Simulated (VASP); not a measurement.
Write the native input for VASP 6.6.1 that does the following.

```yaml
Task: relaxation of cell and atoms
Functional: PBEsol
Dispersion: D3(BJ)
Potentials_or_basis: VASP PAW PBE potentials, release 64 (Se, W_sv, Te)
Cutoff: 600 eV
k_mesh: 12 × 12 × 1
Occupations: gaussian, width 0.03 eV
Spin: no spin polarisation
Dipole_correction: no
Further_INCAR_settings: ALGO = Normal; EDIFF = 1e-06; IBRION = 2; EDIFFG = -0.005; NSW = 60; ISIF = 3
```

The structure of TeWSe lies in POSCAR:

```
TeWSe
1.0
    3.4100000000      0.0000000000      0.0000000000
   -1.7050000000      2.9531466300      0.0000000000
    0.0000000000      0.0000000000     19.4800000000
Se W Te
1 1 1
Direct
    0.6666670000      0.3333330000      0.4106776200
    0.3333330000      0.6666670000      0.4964065700
    0.6666670000      0.3333330000      0.5893223800
```

The cell was built by a generator and needn't be a form met in nature.

These files were run (other wordings do the same):

INCAR

```
  PREC = Accurate
  ENCUT = 600
  EDIFF = 1E-6
  ISMEAR = 0
  SIGMA = 0.03
  LREAL = False
  LASPH = True
  NELM = 120
  ALGO = Normal
  ISIF = 3
  LWAVE = False
  LCHARG = False
  GGA = PS
  IVDW = 12
  IBRION = 2
  NSW = 60
  EDIFFG = -0.005
  LATTICE_CONSTRAINTS = .TRUE. .TRUE. .FALSE.
  KPAR = 4
```

KPOINTS

```
Automatic mesh
0
Gamma
  12 12 1
```

Potentials or basis: VASP PAW PBE potentials, release 64 (Se, W_sv, Te).

Run with:

```console
$ cat potpaw_PBE.64/Se/POTCAR potpaw_PBE.64/W_sv/POTCAR potpaw_PBE.64/Te/POTCAR > POTCAR
$ mpirun -np 4 vasp_std > vasp.out
```

It gave:

The relaxed volume is 62.97 Å³/atom, the relaxed cell is a = 3.346 Å, b = 3.346 Å, c = 19.480 Å, α = 90.00°, β = 90.00°, γ = 120.00° and the space group after relaxing (to 0.05 Å) is P3m1 (No. 156). The energy gained by relaxing is 22.6 meV/atom, the ionic steps are 7 and the band gap on the k mesh is 1.49 eV, indirect (least direct gap 1.63 eV). The dispersion energy per atom is -0.327 eV.

Caveat: the PAW data sets were made with another functional, which shifts forces and pressure a little; spin-orbit coupling is left out, which moves the levels of the heavy elements.

It took 2.5 min on 4 MPI ranks on Intel(R) Xeon(R) 6975P-C (Granite Rapids) (shared host), peak memory 0.45 GiB a rank.
